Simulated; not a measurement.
**ThS2 (cotunnite): equation of state and elastic constants**

One table from this session's results is given with a row withheld; the runs are named, their logs left out.

Method: DFT PBE, scalar-relativistic, plane waves, PAW.

## The system as given

The structure is orthorhombic, space group Pnma (No. 62). The conventional cell has a = 7.280 Å, b = 4.300 Å, c = 8.650 Å, α = 90.00°, β = 90.00°, γ = 90.00°. Around Th (site symmetry m) lie 9 S at 2.81 to 3.29 Å. S (site symmetry m) is surrounded by 4 Th at 2.81 to 2.86 Å. S (site symmetry m) is surrounded by 5 Th at 2.93 to 3.29 Å.

Structure file:

```
CELL_PARAMETERS angstrom
7.27981 0.00000 0.00000
0.00000 4.29957 0.00000
0.00000 0.00000 8.64994
ATOMIC_POSITIONS crystal
Th 0.74976 0.25000 0.61713
Th 0.24976 0.25000 0.88287
Th 0.25024 0.75000 0.38287
Th 0.75024 0.75000 0.11713
S 0.63942 0.25000 0.92915
S 0.13942 0.25000 0.57085
S 0.36058 0.75000 0.07085
S 0.86058 0.75000 0.42915
S 0.52747 0.25000 0.33514
S 0.02747 0.25000 0.16486
S 0.47253 0.75000 0.66486
S 0.97253 0.75000 0.83514
```

An earlier run at PBE left this cell at 22.562 Å³/atom and -0.01 GPa (4×6×4 mesh).

Volume factors to run: 0.980, 1.020, 0.960, 1.040, 1.070, 1.100, 0.945.

Set-up of the first run:

Contents of input.yaml:

```yaml
crystal:
  lattice:
    - [7.2309524186, 0.0, 0.0]
    - [0.0, 4.2707085224, 0.0]
    - [0.0, 0.0, 8.5918848711]
  atoms:
    - { symbol: Th, position: [0.7497640972, 0.25, 0.61713256] }
    - { symbol: Th, position: [0.2497640972, 0.25, 0.88286744] }
    - { symbol: Th, position: [0.2502359028, 0.75, 0.38286744] }
    - { symbol: Th, position: [0.7502359028, 0.75, 0.11713256] }
    - { symbol: S, position: [0.6394175785, 0.25, 0.9291512843] }
    - { symbol: S, position: [0.1394175785, 0.25, 0.5708487157] }
    - { symbol: S, position: [0.3605824215, 0.75, 0.0708487157] }
    - { symbol: S, position: [0.8605824215, 0.75, 0.4291512843] }
    - { symbol: S, position: [0.5274663914, 0.25, 0.3351398304] }
    - { symbol: S, position: [0.0274663914, 0.25, 0.1648601696] }
    - { symbol: S, position: [0.4725336086, 0.75, 0.6648601696] }
    - { symbol: S, position: [0.9725336086, 0.75, 0.8351398304] }
basis:
  ecutwfc: 420
  ecutrho_ratio: 4
kpoints:
  mp_grid: { grid: [4, 6, 4] }
hamiltonian:
  xc: pbe
scf:
  occupations: { method: gaussian, width: 0.05 }
output:
  forces: true
  stress: true
  eigenvalues: true
relax:
  f_tol: 0.01
  max_steps: 40
  cell: { stress_tol: 0.1, fix: [volume] }
```

Steps of the session up to this table: At 0.980 of the relaxed volume; Scaling the volume by 1.020; Volume × 0.960; Volume × 1.040; Scaling the volume by 1.070; At 1.100 of the relaxed volume; At 0.945 of the relaxed volume.

One of the session's tables, all rows but one given; the rest of the session is left out.

It belongs to the step «The fit». 

| volume (Å³/atom) | energy (meV/atom) | pressure (GPa) | gap (eV) |
| --- | --- | --- | --- |
| 21.321 | 21.62 | 5.92 | 0.79 |
| 21.659 | 11.08 | 4.13 | 0.86 |
| 22.111 | 2.64 | 1.92 | 0.94 |
| 22.562 | 0.00 | -0.01 | 1.04 |
| 23.013 | 2.41 | -1.68 | 1.15 |
| 23.464 | ? | ? | ? |
| 24.141 | 25.46 | -4.57 | 1.49 |
| 24.818 | 46.83 | -5.44 | 1.71 |

**Question.** Estimate the row for volume (Å³/atom) = 23.464.

Worked estimate for «energy (meV/atom)». A straight line through the neighbours (23.013, 2.41) and (24.141, 25.46) gives 2.41 + (25.46 − 2.41) × (23.464 − 23.013) / (24.141 − 23.013) = 11.63; a parabola fitted to 4 rows on both sides gives 9.58.

As computed: energy (meV/atom): 9.11; pressure (GPa): -3.05; gap (eV): 1.27. In «energy (meV/atom)» the line misses by +2.52 and the parabola by +0.47.

Wall-clock times with 12 atoms in the input, where recorded: PBE single point, 25 s; PBE fixed-volume relaxation (7 runs), 23 to 44 s each; PBE elastic-constant run, 7.1 min. They ran on 8 threads (processor not recorded). The times give a sense of scale, and aren't a controlled comparison. The program was a development build.
